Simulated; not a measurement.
## SiGe: can entropy hold this alloy together?

The calculation used DFT PBEsol, scalar-relativistic, plane waves, PAW.

Cutoff 420 eV; k points 6×5×4 on the computed 20-atom cell (Γ-centred); Gaussian smearing, width 0.02 eV; no spin polarisation.

Cells of 20 atoms on a diamond lattice, 10 Ge, 10 Si, each occupation relaxed without symmetry on a coarser mesh and computed once more. α is the first-shell Warren–Cowley parameter of unlike pairs (negative: unlike neighbours in excess, 0: random). ΔH counts from the elements in their standard crystals.

| cell | α | ΔH (meV/atom) | V (Å³/atom) | rms shift from sites (Å) |
| --- | --- | --- | --- | --- |
| 1 | 0.00 | 8 | 21.29 | 0.05 |
| 2 | -0.40 | 12 | 21.34 | 0.03 |
| 3 | 0.20 | 9 | 21.29 | 0.05 |

Problem. Weigh the mixing energy against the ideal entropy.

Solution. Ideal mixing gives S = −k_B Σ x ln x = 0.693 k_B per atom (5.8 J/(mol K)), worth 60 meV/atom at 1000 K. The cell nearest to random, 1, has ΔH = 8 meV/atom. Against the pure elements it breaks even at T = ΔH/S = 130 K; above that the solution beats the pure elements, but parting into two partly mixed solutions pays up to a higher temperature (2ΔH/k_B, 1.4 times as high, for a regular binary solution at equal shares), and compounds may beat both. ΔH includes the cost of putting the elements on this lattice where they prefer another, and what the coarser relaxation leaves, which can only raise it; vibrational entropy is left out. An error of 8 meV/atom in ΔH, as mesh and relaxation can leave, moves such a temperature by 130 K.

Problem. Does the alloy prefer like or unlike neighbours?

Solution. Across α from -0.40 to 0.20 the energy spans 4 meV/atom, a slope of -6 meV/atom per unit of α. That is within the noise of mesh and relaxation (about 8 meV/atom), so these cells show no preference.

The final mesh leaves forces up to 0.11 eV/Å and stresses up to 0.9 GPa.

Cost: 6 runs of about 32 core-minutes in all (earlier runs that led there not counted), on Arm Neoverse V2 (shared hosts).